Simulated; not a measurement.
# Hg2TeS: the cost of one run

Method: DFT PBEsol, scalar-relativistic, plane waves, PAW.

### 1 The starting structure

Symmetry: R3m, No. 160, trigonal system. Conventional cell: a = 4.486 Å, b = 4.486 Å, c = 21.981 Å, α = 90.00°, β = 90.00°, γ = 120.00°. Hg (site symmetry 3m) is surrounded by 1 S at 2.58 Å and 3 Te at 2.83 Å. Hg (site symmetry 3m) is surrounded by 3 S at 2.70 Å and 1 Te at 2.87 Å. Around Te (site symmetry 3m) lie 4 Hg at 2.83 to 2.87 Å. Around S (site symmetry 3m) lie 4 Hg at 2.58 to 2.70 Å.

Structure file:

```xyz
4
Lattice="2.2431 1.2950 7.3270 -2.2431 1.2950 7.3270 0.0000 -2.5901 7.3270" Properties=species:S:1:pos:R:3 pbc="T T T"
Hg    0.0000    0.0000    0.1821
Hg    0.0000    0.0000   10.8343
Te    0.0000    0.0000   13.7002
S     0.0000    0.0000    2.7596
```

The structure comes from the Materials Project (structure only).

### 2 A change within the space group

Against the listed cell: strain xx, yy, zz, yz, xz, xy = +0.5, +0.5, +9.5, +0.0, +0.0, +0.0 %; atoms moved by 0.10 Å root mean square, at most 0.17 Å.

input.yaml reads:

```yaml
crystal:
  lattice:
    - [2.2543230961, 1.3015340464, 8.0231220264]
    - [-2.2543230961, 1.3015340464, 8.0231220264]
    - [0.0, -2.6030680929, 8.0231220264]
  atoms:
    - { symbol: Hg, position: [0.0067117334, 0.0067117334, 0.0067117334] }
    - { symbol: Hg, position: [0.4902797332, 0.4902797332, 0.4902797332] }
    - { symbol: Te, position: [0.6196810358, 0.6196810358, 0.6196810358] }
    - { symbol: S, position: [0.1333274976, 0.1333274976, 0.1333274976] }
basis:
  ecutwfc: 420
kpoints:
  mp_grid: { grid: [12, 12, 12] }
hamiltonian:
  xc: pbesol
scf:
  occupations: { method: gaussian, width: 0.1 }
output:
  forces: true
  stress: true
  eigenvalues: true
```

Run with:

```sh
$ dft run input.yaml --threads 1 --pin off --max-ram 1331MiB --backend cpu --events-out ev --progress --plain --runs-dir out
```

**Question.** How long does this run take on 1 thread of an x86-64 CPU, shared host, and how much memory does it need?

About 42 s, with a peak of 0.92 GiB.
